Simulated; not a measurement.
How far is this Cd4Te3Se from the hull?

The calculation used DFT PBE, scalar-relativistic, plane waves, PAW. All cells share a 420 eV cutoff and Γ-centred k meshes spaced at most about 0.3 Å⁻¹ (2π included). No spin polarisation.

Energies over the elements count from the elements' standard structures at the same level, with no fitted energy shifts.

All energies are static (0 K, no zero-point motion). These runs have no spin–orbit coupling, which can matter for Te. The reference forms of Se and Te are held partly by dispersion forces, which this level lacks.

The competitors are the elements and 8 reference phases of this chemical system (from databases or known types: Cd2TeSe, Cd4Te3Se, Cd4TeSe3, CdSe, CdSe2, CdTe, TeSe, TeSe2), relaxed at the same level; other known phases may be missing.

The candidate was reached from: Te and Se ordered on zinc blende sites.

```xyz
8
Lattice="6.5151 0.0000 0.0000 0.0000 6.5151 0.0000 0.0000 0.0000 6.5151" Properties=species:S:1:pos:R:3 pbc="T T T"
Cd    1.6855    4.8296    1.6855
Cd    1.6855    1.6855    4.8296
Cd    4.8296    4.8296    4.8296
Cd    4.8296    1.6855    1.6855
Te    3.2576    0.0000    0.0000
Te    0.0000    0.0000    3.2576
Te    0.0000    3.2576    0.0000
Se    3.2576    3.2576    3.2576
```

**Question.** Into what would it decompose?

**Answer.** Its formation energy is -0.497 eV/atom. The lowest competing mixture at this composition is this:

| phase | space group | source | share of atoms | ΔE_f (eV/atom) |
| --- | --- | --- | --- | --- |
| CdSe | F-43m (No. 216) | Materials Project | 0.2500 | -0.633 |
| CdTe | F-43m (No. 216) | COD | 0.7500 | -0.464 |

The mixture lies at -0.506 eV/atom, and the candidate lies 9 meV/atom above it (10 meV/atom from unrounded values). The candidate matches no cell in the subsets of the Crystallography Open Database and the Materials Project at hand. That margin is within the range where metastable phases are often made. Whether it is a true minimum wasn't tested by phonons.
